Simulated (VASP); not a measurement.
# K: relaxation of the cell

K, Im-3m (no. 229), 1 atom in the cell. AM05; PAW potentials K_sv (PBE set).

The cell is changed on purpose: volume scaled by 0.95.

What the run is for: cell; Relaxation passes: 3.

## Input

INCAR.step1:
```
  GGA = AM
  ISMEAR = -1
  SIGMA = 0.02
  LWAVE = False
  LCHARG = False
  NSW = 80
  PREC = Accurate
  LASPH = True
  LREAL = False
  ALGO = Normal
  EDIFF = 1E-7
  NELM = 120
  GGA_COMPAT = False
  IBRION = 2
  ISIF = 3
  EDIFFG = -0.002
  NELMIN = 4
  ENCUT = 690
  KPAR = 2
  POTIM = 0.5
```

INCAR.step4, as INCAR.step1 but for:
```
- NSW = 80
- IBRION = 2
- ISIF = 3
- EDIFFG = -0.002
- NELMIN = 4
- POTIM = 0.5
+ ISIF = 2
```

KPOINTS:
```
Automatic mesh
0
Gamma
  10 10 10
  0 0 0
```

POSCAR.step1:
```
K
1.0
   -2.6518283515      2.6518283515      2.6518283515
    2.6518283515     -2.6518283515      2.6518283515
    2.6518283515      2.6518283515     -2.6518283515
K
1
Direct
    0.0000000000      0.0000000000      0.0000000000
```

Commands (each step's output is kept before the next begins):
```
cat potpaw_PBE.64/K_sv/POTCAR > POTCAR
cp INCAR.step1 INCAR
cp POSCAR.step1 POSCAR
mpirun -np 2 vasp_std > vasp.out
cp CONTCAR POSCAR
mpirun -np 2 vasp_std > vasp.out
cp CONTCAR POSCAR
mpirun -np 2 vasp_std > vasp.out
cp CONTCAR POSCAR
cp INCAR.step4 INCAR
mpirun -np 2 vasp_std > vasp.out
```

## Result

- Volume (A^3): 74.384
- Pressure left (GPa): 0.00
- Ionic steps: 5
- SCF steps in all: 59

Ionic steps, the passes one after another, each with its plane waves set up anew:

| Step | Energy (eV) | Volume (A^3/atom) | Pressure (GPa) | SCF steps |
|---|---|---|---|---|
| 1 | -1.01976 | 74.5927 | -0.01 | 11 |
| 2 | -1.01977 | 74.5357 | -0.01 | 7 |
| 3 | -1.01977 | 74.3844 | -0.00 | 8 |
| 4 | -1.01977 | 74.3844 | -0.00 | 11 |
| 5 | -1.01977 | 74.3844 | -0.00 | 11 |

The volume after each pass is 74.3844, 74.3844, 74.3844 A^3/atom.

VASP 6.6.1 took 71 s on 2 cores (Intel Xeon 6975P-C (Granite Rapids)), a shared host.
